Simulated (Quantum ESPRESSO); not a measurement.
# Complex bands of CaO (rock salt type) under compression and tension, part 2 of 4

Wanted: energy, gap and decay constants of CaO (rock salt type) over a range of lattice constants.

Quantum ESPRESSO 7.5; plane-wave DFT, PBE, GBRV ultrasoft pseudopotentials.

So far: The starting structure; Ground state, a = 4.55 Å.

## 3. Complex band structure, a = 4.55 Å

Level of this step: complex band structure by pwcond; plane-wave DFT, PBE, GBRV ultrasoft pseudopotentials (Quantum ESPRESSO).

ikind = 0 solves one period of the crystal for all kz, real and complex, at each energy and k across. ewind and epsproj trim the two-dimensional plane-wave basis; nz1 sets the subslabs.

Input file a0.cbs.in:

```
&inputcond
  outdir = './out'
  prefixl = 'a0.scf'
  band_file = 'a0.cbs'
  ikind = 0
  ewind = 4.0
  epsproj = 1e-05
  nz1 = 7
  energy0 = 6.0
  denergy = -0.15
/
3
  0.00000000 0.00000000 1.00000000
  0.50000000 0.00000000 1.00000000
  0.50000000 0.50000000 1.00000000
48
```

On the command line:

```bash
OMP_NUM_THREADS=1 mpirun -n 4 pwcond.x -in a0.cbs.in > a0.cbs.out
```

Output:

```text
[banner, memory and clock lines left out]
Program PWCOND v.7.5 starts

          URL

     ./out/a0.scf.save/

     IMPORTANT: XC functional enforced from input :
     Exchange-correlation= PBE
                           (   1   4   3   4   0   0   0)
     Any further DFT definition will be discarded
     Please, verify this is what you really want

     Check: negative core charge=   -0.000003
     Reading collected, re-writing distributed wavefunctions

===== INPUT FILE containing the left lead =====

     GEOMETRY:

     lattice parameter (alat)  =       6.0799  a.u.
     the volume                =     317.8343 (a.u.)^3
     the cross section         =      36.9650 (a.u.)^2
     l of the unit cell        =       1.4142 (alat)
     number of atoms/cell      =            4
     number of atomic types    =            2

     crystal axes: (cart. coord. in units of alat)
               a(1) = (  1.0000  0.0000  0.0000 )
               a(2) = (  0.0000  1.0000  0.0000 )
               a(3) = (  0.0000  0.0000  1.4142 )

   Cartesian axes

     site n.     atom                  positions (alat units)
          1        Ca     tau(  1)=(  0.0000  0.0000  1.4142  )
          2        O      tau(  2)=(  0.5000  0.5000  1.4142  )
          3        Ca     tau(  3)=(  0.5000  0.5000  0.7071  )
          4        O      tau(  4)=(  0.0000  0.0000  0.7071  )

     nr1s                      =           25
     nr2s                      =           25
     nr3s                      =           36
     nr1sx                     =           25
     nr2sx                     =           25
     nr3sx                     =           36
     nr1                       =           27
     nr2                       =           27
     nr3                       =           40
     nr1x                      =           27
     nr2x                      =           27
     nr3x                      =           40

 _______________________________
  Radii of nonlocal spheres:

     type       ibeta     ang. mom.          radius (alat units)
       Ca         1         0                    0.3309
       Ca         2         0                    0.3309
       Ca         3         1                    0.3309
       Ca         4         1                    0.3309
       Ca         5         2                    0.3309
       Ca         6         2                    0.3309
       O          1         0                    0.2061
       O          2         0                    0.2061
       O          3         1                    0.2061
       O          4         1                    0.2061
       O          5         2                    0.2061
----- General information -----

----- Complex band structure calculation -----

     nrx                       =           25
     nry                       =           25
     nz1                       =            7

     energy0               =         6.0E+00
     denergy               =        -1.5E-01
     nenergy               =         48
     ecut2d                =         4.0E+01
     ewind                 =         4.0E+00
     epsproj               =         1.0E-05

     number of k_|| points=    3
                       cryst. coord.
        k(    1) = (   0.0000000   0.0000000), wk =   0.3333333
        k(    2) = (   0.5000000   0.0000000), wk =   0.3333333
        k(    3) = (   0.5000000   0.5000000), wk =   0.3333333
----- Information about left lead -----

     nocros                   =           31
     noins                    =           31
     norb                     =           93
     norbf                    =           93
     nrz                      =           36

      iorb      type   ibeta   ang. mom.   m       position (alat)
        1        1       1        0        1   taunew(   1)=(  0.0000  0.0000  0.0000)
        2        1       2        0        1   taunew(   2)=(  0.0000  0.0000  0.0000)
        3        1       3        1        1   taunew(   3)=(  0.0000  0.0000  0.0000)
        4        1       3        1        2   taunew(   4)=(  0.0000  0.0000  0.0000)
        5        1       3        1        3   taunew(   5)=(  0.0000  0.0000  0.0000)
        6        1       4        1        1   taunew(   6)=(  0.0000  0.0000  0.0000)
        7        1       4        1        2   taunew(   7)=(  0.0000  0.0000  0.0000)
        8        1       4        1        3   taunew(   8)=(  0.0000  0.0000  0.0000)
        9        1       5        2        1   taunew(   9)=(  0.0000  0.0000  0.0000)
       10        1       5        2        2   taunew(  10)=(  0.0000  0.0000  0.0000)
       11        1       5        2        3   taunew(  11)=(  0.0000  0.0000  0.0000)
       12        1       5        2        4   taunew(  12)=(  0.0000  0.0000  0.0000)
       13        1       5        2        5   taunew(  13)=(  0.0000  0.0000  0.0000)
       14        1       6        2        1   taunew(  14)=(  0.0000  0.0000  0.0000)
       15        1       6        2        2   taunew(  15)=(  0.0000  0.0000  0.0000)
       16        1       6        2        3   taunew(  16)=(  0.0000  0.0000  0.0000)
       17        1       6        2        4   taunew(  17)=(  0.0000  0.0000  0.0000)
       18        1       6        2        5   taunew(  18)=(  0.0000  0.0000  0.0000)
       19        2       1        0        1   taunew(  19)=(  0.5000  0.5000  0.0000)
       20        2       2        0        1   taunew(  20)=(  0.5000  0.5000  0.0000)
       21        2       3        1        1   taunew(  21)=(  0.5000  0.5000  0.0000)
       22        2       3        1        2   taunew(  22)=(  0.5000  0.5000  0.0000)
       23        2       3        1        3   taunew(  23)=(  0.5000  0.5000  0.0000)
       24        2       4        1        1   taunew(  24)=(  0.5000  0.5000  0.0000)
       25        2       4        1        2   taunew(  25)=(  0.5000  0.5000  0.0000)
       26        2       4        1        3   taunew(  26)=(  0.5000  0.5000  0.0000)
       27        2       5        2        1   taunew(  27)=(  0.5000  0.5000  0.0000)
       28        2       5        2        2   taunew(  28)=(  0.5000  0.5000  0.0000)
       29        2       5        2        3   taunew(  29)=(  0.5000  0.5000  0.0000)
       30        2       5        2        4   taunew(  30)=(  0.5000  0.5000  0.0000)
       31        2       5        2        5   taunew(  31)=(  0.5000  0.5000  0.0000)
       32        1       1        0        1   taunew(  32)=(  0.5000  0.5000  0.7071)
       33        1       2        0        1   taunew(  33)=(  0.5000  0.5000  0.7071)
       34        1       3        1        1   taunew(  34)=(  0.5000  0.5000  0.7071)
       35        1       3        1        2   taunew(  35)=(  0.5000  0.5000  0.7071)
       36        1       3        1        3   taunew(  36)=(  0.5000  0.5000  0.7071)
       37        1       4        1        1   taunew(  37)=(  0.5000  0.5000  0.7071)
       38        1       4        1        2   taunew(  38)=(  0.5000  0.5000  0.7071)
       39        1       4        1        3   taunew(  39)=(  0.5000  0.5000  0.7071)
       40        1       5        2        1   taunew(  40)=(  0.5000  0.5000  0.7071)
       41        1       5        2        2   taunew(  41)=(  0.5000  0.5000  0.7071)
       42        1       5        2        3   taunew(  42)=(  0.5000  0.5000  0.7071)
       43        1       5        2        4   taunew(  43)=(  0.5000  0.5000  0.7071)
       44        1       5        2        5   taunew(  44)=(  0.5000  0.5000  0.7071)
       45        1       6        2        1   taunew(  45)=(  0.5000  0.5000  0.7071)
       46        1       6        2        2   taunew(  46)=(  0.5000  0.5000  0.7071)
       47        1       6        2        3   taunew(  47)=(  0.5000  0.5000  0.7071)
       48        1       6        2        4   taunew(  48)=(  0.5000  0.5000  0.7071)
       49        1       6        2        5   taunew(  49)=(  0.5000  0.5000  0.7071)
       50        2       1        0        1   taunew(  50)=(  0.0000  0.0000  0.7071)
       51        2       2        0        1   taunew(  51)=(  0.0000  0.0000  0.7071)
       52        2       3        1        1   taunew(  52)=(  0.0000  0.0000  0.7071)
       53        2       3        1        2   taunew(  53)=(  0.0000  0.0000  0.7071)
       54        2       3        1        3   taunew(  54)=(  0.0000  0.0000  0.7071)
       55        2       4        1        1   taunew(  55)=(  0.0000  0.0000  0.7071)
       56        2       4        1        2   taunew(  56)=(  0.0000  0.0000  0.7071)
       57        2       4        1        3   taunew(  57)=(  0.0000  0.0000  0.7071)
       58        2       5        2        1   taunew(  58)=(  0.0000  0.0000  0.7071)
       59        2       5        2        2   taunew(  59)=(  0.0000  0.0000  0.7071)
       60        2       5        2        3   taunew(  60)=(  0.0000  0.0000  0.7071)
       61        2       5        2        4   taunew(  61)=(  0.0000  0.0000  0.7071)
       62        2       5        2        5   taunew(  62)=(  0.0000  0.0000  0.7071)
       63        1       1        0        1   taunew(  63)=(  0.0000  0.0000  1.4142)
       64        1       2        0        1   taunew(  64)=(  0.0000  0.0000  1.4142)
       65        1       3        1        1   taunew(  65)=(  0.0000  0.0000  1.4142)
       66        1       3        1        2   taunew(  66)=(  0.0000  0.0000  1.4142)
       67        1       3        1        3   taunew(  67)=(  0.0000  0.0000  1.4142)
       68        1       4        1        1   taunew(  68)=(  0.0000  0.0000  1.4142)
       69        1       4        1        2   taunew(  69)=(  0.0000  0.0000  1.4142)
       70        1       4        1        3   taunew(  70)=(  0.0000  0.0000  1.4142)
       71        1       5        2        1   taunew(  71)=(  0.0000  0.0000  1.4142)
       72        1       5        2        2   taunew(  72)=(  0.0000  0.0000  1.4142)
       73        1       5        2        3   taunew(  73)=(  0.0000  0.0000  1.4142)
       74        1       5        2        4   taunew(  74)=(  0.0000  0.0000  1.4142)
       75        1       5        2        5   taunew(  75)=(  0.0000  0.0000  1.4142)
       76        1       6        2        1   taunew(  76)=(  0.0000  0.0000  1.4142)
       77        1       6        2        2   taunew(  77)=(  0.0000  0.0000  1.4142)
       78        1       6        2        3   taunew(  78)=(  0.0000  0.0000  1.4142)
       79        1       6        2        4   taunew(  79)=(  0.0000  0.0000  1.4142)
       80        1       6        2        5   taunew(  80)=(  0.0000  0.0000  1.4142)
       81        2       1        0        1   taunew(  81)=(  0.5000  0.5000  1.4142)
       82        2       2        0        1   taunew(  82)=(  0.5000  0.5000  1.4142)
       83        2       3        1        1   taunew(  83)=(  0.5000  0.5000  1.4142)
       84        2       3        1        2   taunew(  84)=(  0.5000  0.5000  1.4142)
       85        2       3        1        3   taunew(  85)=(  0.5000  0.5000  1.4142)
       86        2       4        1        1   taunew(  86)=(  0.5000  0.5000  1.4142)
       87        2       4        1        2   taunew(  87)=(  0.5000  0.5000  1.4142)
       88        2       4        1        3   taunew(  88)=(  0.5000  0.5000  1.4142)
       89        2       5        2        1   taunew(  89)=(  0.5000  0.5000  1.4142)
       90        2       5        2        2   taunew(  90)=(  0.5000  0.5000  1.4142)
       91        2       5        2        3   taunew(  91)=(  0.5000  0.5000  1.4142)
       92        2       5        2        4   taunew(  92)=(  0.5000  0.5000  1.4142)
       93        2       5        2        5   taunew(  93)=(  0.5000  0.5000  1.4142)
 ngper, shell number =          121          20
 ngper, n2d =          121          76
---  E-Ef =    6.0000000  k =    0.0000000   0.0000000
---  ie =          1  ik =          1
 Nchannels of the left tip =            1
 Right moving states:
   k1(2pi/a)   k2(2pi/a)   E-Ef (eV)
  -0.2435580   0.0000000   6.0000000
 Left moving states:
   k1(2pi/a)   k2(2pi/a)   E-Ef (eV)
   0.2435580  -0.0000000   6.0000000

---  E-Ef =    5.8500000  k =    0.0000000   0.0000000
---  ie =          2  ik =          1
 Nchannels of the left tip =            1
 Right moving states:
   k1(2pi/a)   k2(2pi/a)   E-Ef (eV)
  -0.2769791   0.0000000   5.8500000
 Left moving states:
   k1(2pi/a)   k2(2pi/a)   E-Ef (eV)
   0.2769791  -0.0000000   5.8500000
[... further energies and points left out ...]
---  E-Ef =   -0.9000000  k =    0.5000000   0.5000000
---  ie =         47  ik =          3
 Nchannels of the left tip =            4
 Right moving states:
   k1(2pi/a)   k2(2pi/a)   E-Ef (eV)
  -0.2332649   0.0000000  -0.9000000
  -0.2333231  -0.0000000  -0.9000000
  -0.4078395   0.0000000  -0.9000000
  -0.4078395   0.0000000  -0.9000000
 Left moving states:
   k1(2pi/a)   k2(2pi/a)   E-Ef (eV)
   0.2332649   0.0000000  -0.9000000
   0.2333231  -0.0000000  -0.9000000
   0.4078396  -0.0000000  -0.9000000
   0.4078396  -0.0000000  -0.9000000

---  E-Ef =   -1.0500000  k =    0.5000000   0.5000000
---  ie =         48  ik =          3
 Nchannels of the left tip =            4
 Right moving states:
   k1(2pi/a)   k2(2pi/a)   E-Ef (eV)
  -0.2718285   0.0000000  -1.0500000
  -0.2718883  -0.0000000  -1.0500000
   0.4548521   0.0000000  -1.0500000
   0.4548521   0.0000000  -1.0500000
 Left moving states:
   k1(2pi/a)   k2(2pi/a)   E-Ef (eV)
   0.2718285   0.0000000  -1.0500000
   0.2718884  -0.0000000  -1.0500000
  -0.4548520  -0.0000000  -1.0500000
  -0.4548520  -0.0000000  -1.0500000

Note: The following floating-point exceptions are signalling: IEEE_UNDERFLOW_FLAG
Note: The following floating-point exceptions are signalling: IEEE_UNDERFLOW_FLAG
Note: The following floating-point exceptions are signalling: IEEE_UNDERFLOW_FLAG
Note: The following floating-point exceptions are signalling: IEEE_UNDERFLOW_FLAG
```

Wall time 40 s (4 MPI ranks of Arm Neoverse V1, shared host); peak memory 0.21 GiB; 2.7 min of CPU time.

Numbers from this step:

| Property | Result |
| --- | --- |
| peak of the smallest κ at the zone centre | 0.338 Å⁻¹ |
| energy of the peak at the zone centre | 3.15 eV |
| peak of the smallest κ at (1/2, 1/2) | 0.374 Å⁻¹ |

K across = (0, 0) in the cell's reciprocal vectors; values within 0.0025 1/Å of each other count once, columns are sorted by size at each energy, a dash where no further value was kept. Table of Im kz of the slowest decaying states by energy, zero at the highest filled level of the SCF mesh:

```tsv
energy (eV)	decay 1 (Å⁻¹)	decay 2 (Å⁻¹)	decay 3 (Å⁻¹)
-1.05	0.14	0.755	1.21
-0.75	0.264	0.637	1.18
-0.45	0.334	0.408	1.14
0.00	0.015	0.403	0.655
0.30	0.154	0.394	0.437
0.60	0.209	0.464	0.493
0.90	0.246	0.487	0.547
1.35	0.284	0.515	0.591
1.65	0.301	0.53	0.606
1.95	0.315	0.543	0.613
2.25	0.325	0.554	0.615
2.70	0.334	0.543	0.567
3.00	0.337	0.439	0.574
3.30	0.297	0.338	0.58
3.60	0.336	0.575	0.584
4.05	0.328	0.547	0.589
4.35	0.319	0.523	0.59
4.65	0.306	0.496	0.59
4.95	0.29	0.465	0.59
5.40	0.253	0.407	0.587
5.70	0.215	0.359	0.583
6.00	0.152	0.299	0.579
```

K across = (1/2, 0) in the cell's reciprocal vectors; values within 0.0025 1/Å of each other count once, columns are sorted by size at each energy, a dash where no further value was kept. Table of Im kz of the slowest decaying states by energy, zero at the highest filled level of the SCF mesh:

```tsv
energy (eV)	decay 1 (Å⁻¹)	decay 2 (Å⁻¹)	decay 3 (Å⁻¹)
-1.05	0.543	0.6	2
-0.75	0.159	0.635	0.642
-0.60	0.227	0.649	0.675
-0.30	0.308	0.67	0.723
-0.15	0.336	0.678	0.741
0.00	0.359	0.685	0.757
0.15	0.379	0.69	0.77
0.45	0.412	0.697	0.79
0.60	0.426	0.699	0.798
0.90	0.45	0.701	0.81
1.20	0.47	0.7	0.818
1.35	0.478	0.698	0.821
1.65	0.494	0.692	0.825
1.80	0.501	0.688	0.826
2.10	0.514	0.677	0.826
2.40	0.526	0.664	0.823
2.55	0.532	0.656	0.822
2.85	0.545	0.636	0.817
3.15	0.566	0.604	0.81
3.30	0.582	0.806	1.63
3.60	0.574	0.797	1.59
3.75	0.569	0.791	1.58
4.05	0.558	0.78	1.55
4.35	0.546	0.766	1.51
4.50	0.538	0.759	1.50
4.80	0.523	0.743	1.46
5.10	0.504	0.726	1.42
5.25	0.494	0.716	1.40
5.55	0.471	0.695	1.36
5.70	0.458	0.684	1.34
6.00	0.428	0.66	1.29
```

K across = (1/2, 1/2) in the cell's reciprocal vectors; values within 0.0025 1/Å of each other count once, columns are sorted by size at each energy, a dash where no further value was kept. Table of Im kz of the slowest decaying states by energy, zero at the highest filled level of the SCF mesh:

```tsv
energy (eV)	decay 1 (Å⁻¹)	decay 2 (Å⁻¹)	decay 3 (Å⁻¹)
-1.05	0.583	2.08	2.44
-0.90	0.717	2.07	2.44
-0.60	0.848	2.05	2.42
-0.45	0.89	2.04	2.41
-0.30	0.042	0.049	0.924
-0.15	0.147	0.193	0.952
0.00	0.199	0.255	0.977
0.15	0.237	0.294	0.998
0.30	0.267	0.321	1.02
0.45	0.293	0.34	1.03
0.60	0.314	0.354	1.05
0.90	0.349	0.37	1.07
1.05	0.364	0.373	1.08
1.20	0.374	0.377	1.09
1.50	0.369	0.399	1.11
1.65	0.364	0.409	1.12
1.80	0.357	0.417	1.12
1.95	0.348	0.425	1.13
2.25	0.325	0.439	1.14
2.40	0.31	0.445	1.14
2.55	0.294	0.45	1.15
2.70	0.275	0.454	1.15
3.00	0.227	0.462	1.16
3.15	0.196	0.466	1.16
3.30	0.156	0.468	1.16
3.45	0.1	0.471	1.16
3.75	0.474	1.16	1.67
3.90	0.475	1.16	1.65
4.05	0.476	1.16	1.64
4.35	0.477	1.16	1.60
4.50	0.477	1.16	1.59
4.65	0.476	1.16	1.57
4.80	0.475	1.16	1.55
5.10	0.472	1.16	1.52
5.25	0.47	1.16	1.50
5.40	0.468	1.16	1.48
5.55	0.466	1.15	1.46
5.85	0.459	1.15	1.42
6.00	0.456	1.15	1.40
```

## 4. Ground state, a = 4.622 Å

Input file a1.scf.in:

```
&control
  prefix = 'a1.scf'
  outdir = './out'
  pseudo_dir = './pseudo'
  calculation = 'scf'
  tprnfor = .true.
/
&system
  ibrav = 0
  nat = 4
  ntyp = 2
  ecutwfc = 40
  ecutrho = 200
  occupations = 'fixed'
  nbnd = 20
/
&electrons
  conv_thr = 1e-09
  mixing_beta = 0.6
  electron_maxstep = 120
/
ATOMIC_SPECIES
  Ca  40.0780  ca_pbe_v1.uspp.F.UPF
  O   15.9990  o_pbe_v1.2.uspp.F.UPF
CELL_PARAMETERS angstrom
  3.26824754264422 0.00000000000000 0.00000000000000
  0.00000000000000 3.26824754264422 0.00000000000000
  0.00000000000000 0.00000000000000 4.62200000000000
ATOMIC_POSITIONS crystal
  Ca  0.000000000000 0.000000000000 0.000000000000
  O   0.500000000000 0.500000000000 0.000000000000
  Ca  0.500000000000 0.500000000000 0.500000000000
  O   0.000000000000 0.000000000000 0.500000000000
K_POINTS automatic
  8 8 6 0 0 0
```

On the command line:

```bash
OMP_NUM_THREADS=1 mpirun -n 4 pw.x -nk 4 -in a1.scf.in > a1.scf.out
```

Output:

```text
[banner, memory and clock lines left out]
Program PWSCF v.7.5 starts
[...]
Message from routine setup:
[...]
number of electrons       =        32.00
     number of Kohn-Sham states=           20
     kinetic-energy cutoff     =      40.0000  Ry
     charge density cutoff     =     200.0000  Ry
[...]
number of k points=    60
[...]
Dense  grid:    15815 G-vectors     FFT dimensions: (  27,  27,  40)
[...]
Starting wfcs are   28 randomized atomic wfcs
[...]
estimated scf accuracy    <       0.96604413 Ry
[...]
estimated scf accuracy    <       1.25058617 Ry
[...]
estimated scf accuracy    <       0.00789780 Ry
[...]
estimated scf accuracy    <       0.00963181 Ry
[...]
estimated scf accuracy    <       0.00008161 Ry
[...]
estimated scf accuracy    <       0.00046084 Ry
[...]
estimated scf accuracy    <       0.00009831 Ry
[...]
estimated scf accuracy    <       0.00000237 Ry
[...]
estimated scf accuracy    <       0.00000169 Ry
[...]
highest occupied, lowest unoccupied level (ev):     9.1735   12.7710
!    total energy              =    -215.00043062 Ry
     estimated scf accuracy    <          9.4E-10 Ry
[...]
one-electron contribution =     -42.16286483 Ry
     hartree contribution      =      38.95409819 Ry
     xc contribution           =     -39.06849979 Ry
     ewald contribution        =    -172.72316420 Ry
     convergence has been achieved in  10 iterations
[...]
Total force =     0.000000     Total SCF correction =     0.000000
[...]
```

The job ended after 7.4 s (4 MPI ranks; peak memory 0.27 GiB; 29 s of CPU time).

Read from the output:

```
free energy                          : -2925.2299 eV
valence top, on the run's zero       : 9.173 eV
conduction bottom, on the run's zero : 12.77 eV
gap by band count                    : 3.598 eV
```

(Continued in part 3 of 4.)

[Logs are printed without paths, hosts, clocks, repeated set-up lines and the standing remarks that a program may print on its own settings, such as how far it seeks lower states.]

[Hosts, paths, dates, database ids (printed as entryN), source tags and the programs' standing remarks are cut or masked in the printed files.]

[Maps of the electrostatic potential energy from the unnamed code leave out the sawtooth potential of an applied field or a dipole correction, so their vacuum need not be flat; planar profiles and work functions include it.]
